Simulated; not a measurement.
Crystal: CrB.

```xyz
2
Lattice="0.0000 2.0797 2.0797 2.0797 0.0000 2.0797 2.0797 2.0797 0.0000" Properties=species:S:1:pos:R:3 pbc="T T T"
Cr    2.0797    2.0797    2.0797
B     0.0000    0.0000    0.0000
```

The cell was built by a generator and needn't be a form met in nature.

Base run:

* Program: an electronic-structure code
* Functional: PBE
* Potentials or basis: built-in PAW
* Cutoff: 420 eV (not typed: the program's choice for these potentials)
* k mesh: 9 × 9 × 9
* Occupations: fermi-dirac, width 0.05 eV
* Spin: collinear spin, ferromagnetic start
* Starting moments: [6.0, 0.0] μB
* Fixed moment: 6 μB

Its results: pressure 138.6 GPa; site moments Cr +3.33; B +1.06 μB.

The run is repeated on the same cell with these changes: fixed moment from 6 μB to 2.2 μB; moments at the start from [6.0, 0.0] to [2.2, 0.0]. What comes out?

Pressure 25.4 GPa; site moments Cr +1.78; B +0.04 μB.

Caveats: the total moment is fixed, so each spin has its own Fermi level; a cell with one magnetic atom can't hold antiferromagnetic order, which such compounds often take; the thresholds are loose for stress; the pressure on the cell as given is tens of GPa (some runs).

Cost: of two timed runs behind this (PBE single point; inputs of 2 atoms), the shorter took 1.2 s of wall time and the longer 1.4 s, on 2 threads of Arm Neoverse V1. Launch command: `dft run input.yaml --threads 2 --pin off --max-ram 5632MiB --backend cpu --events-out ev --progress --plain --runs-dir out`. The hosts were shared with other jobs. The program was a development build.
